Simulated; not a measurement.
**NaFeO2-type KAcS2**

Method: PBE, scalar-relativistic; no spin polarisation; PAW, 600 eV, Γ-centred 6×6×6 mesh, 0.05 eV Gaussian smearing; PAW files: the program's generated set soft_2.

```
K Ac S
1.0
     2.21746    1.28025    7.41731
    -2.21746    1.28025    7.41731
     0.00000   -2.56051    7.41731
K Ac S
1 1 2
Direct
  0.50000 0.50000 0.50000
  0.00000 0.00000 0.00000
  0.26211 0.26211 0.26211
  0.73789 0.73789 0.73789
```

The cell came from substitution into a structure type; whether the compound takes it is for experiment to say.

The cell has space group R-3m (read at 0.01 Å). In it the stress is 0.00, 0.00, 0.00, 0.00, 0.00, 0.00 GPa and the largest force component 0.000 eV/Å. Each change below starts from this cell, without further relaxation. Stress is in GPa, positive in compression, in the order xx, yy, zz, yz, xz, xy; energies are counted from the cell above.

Task: What happens when atom 4 (S) is moved by 0.08 Å along y?

Result: The energy changes by 10.1 meV per cell, and the force on it along the shift is -0.258 eV/Å (−F/u = 3.23 eV/Å²). Stress: -0.21, 0.30, 0.06, -0.50, 0.00, 0.00. The gap on the mesh goes from 2.89 eV to 2.85 eV.
| atom | Fx (eV/Å) | Fy | Fz |
| --- | --- | --- | --- |
| K1 | 0.000 | 0.028 | 0.004 |
| Ac2 | 0.000 | 0.160 | -0.023 |
| S3 | 0.000 | 0.071 | -0.001 |
| S4 | 0.000 | -0.258 | 0.020 |
In a harmonic crystal the energy would rise by −½F·u = ½ × 3.23 × 0.08² eV = 10.3 meV, which matches.

Task: What happens when atom 1 (K) is moved by 0.02 Å along z?

Result: The energy changes by 0.4 meV per cell, and the force on it along the shift is -0.0442 eV/Å (−F/u = 2.21 eV/Å²). Stress: 0.01, 0.01, 0.00, 0.00, 0.00, 0.00.
| atom | Fx (eV/Å) | Fy | Fz |
| --- | --- | --- | --- |
| K1 | 0.000 | 0.000 | -0.044 |
| Ac2 | 0.000 | 0.000 | 0.043 |
| S3 | 0.000 | 0.000 | 0.001 |
| S4 | 0.000 | 0.000 | 0.000 |

Task: A single strain component, atoms carried along, gave the stress 0.31, 0.91, 0.30, -0.12, 0.00, 0.00. Which component, and about how large?

Result: An engineering strain of -1 % in yy; the energy changes by 3.6 meV per cell.

Task: What stress follows from an engineering strain of -1 % in zz, atoms carried along?

Result: 0.30, 0.30, 0.57, 0.00, 0.00, 0.00 GPa; the energy changes by 2.3 meV per cell.
```
atom  Fx (eV/Å)     Fy      Fz
  K1      0.000  0.000   0.000
 Ac2      0.000  0.000   0.000
  S3      0.000  0.000  -0.051
  S4      0.000  0.000   0.051
```
The change of the stress over the strain gives a clamped-atom stiffness of about 57 GPa for this component, a secant value that lies under the elastic constant in tension and over it in compression, by several per cent for each per cent of strain.
In a harmonic crystal the energy would rise by V(½Cε² − σ₀ε), with σ₀ the stress of the unstrained cell, = 2.3 meV, which matches.

Task: All atoms and the cell are disturbed at random:
```xyz
4
Lattice="2.1415 1.2355 7.3000 -2.2778 1.2624 7.3362 -0.0449 -2.5775 7.3318" Properties=species:S:1:pos:R:3 pbc="T T T"
K    -0.0581   -0.0868   10.8006
Ac    0.1028    0.0776    0.0703
S    -0.0737   -0.0189    5.7846
S    -0.2430   -0.0913   16.2966
```
Give the energy change, the stress and the forces.

Result: 216.8 meV per cell; stress 1.87, 0.95, 1.52, 0.95, 1.57, 1.03 GPa. The gap on the mesh goes from 2.89 eV to 2.74 eV.
```
atom  Fx (eV/Å)      Fy      Fz
  K1     -0.090   0.071   0.654
 Ac2     -0.864  -0.529  -0.976
  S3      0.026   0.047   0.128
  S4      0.929   0.411   0.195
```

Task: All atoms and the cell are disturbed at random:
```
CELL_PARAMETERS angstrom
2.26264 1.25354 7.46963
-2.28255 1.26798 7.47309
0.00255 -2.66117 7.49546
ATOMIC_POSITIONS crystal
K 0.49085 0.51707 0.48701
Ac 0.00522 0.98751 0.00429
S 0.26197 0.25713 0.27058
S 0.74196 0.73830 0.73813
```
Give the energy change, the stress and the forces.

Result: 71.4 meV per cell; stress -2.68, -2.50, -1.56, 0.13, 0.06, 0.15 GPa. The gap on the mesh goes from 2.89 eV to 2.91 eV.
```
atom  Fx (eV/Å)      Fy      Fz
  K1      0.061  -0.036   0.018
 Ac2     -0.083   0.029   0.250
  S3      0.005   0.011   0.135
  S4      0.017  -0.004  -0.403
```

Kohn–Sham gaps of semilocal functionals lie under measured ones, often by a third or more. For elements this heavy, spin–orbit coupling would shift levels and gaps; it isn't included here.

Run times: 7 timed runs behind this (PBE single point; inputs of 4 atoms) took 14 to 48 s of wall time each (median 39 s), on 2 threads of AMD EPYC 7R43 (Zen 3). Launch command: `dft run input.yaml --threads 2 --pin off --max-ram 3072MiB --backend cpu --events-out ev --progress --plain --runs-dir out`. The hosts were shared, so the times are rough. The program was a development build.
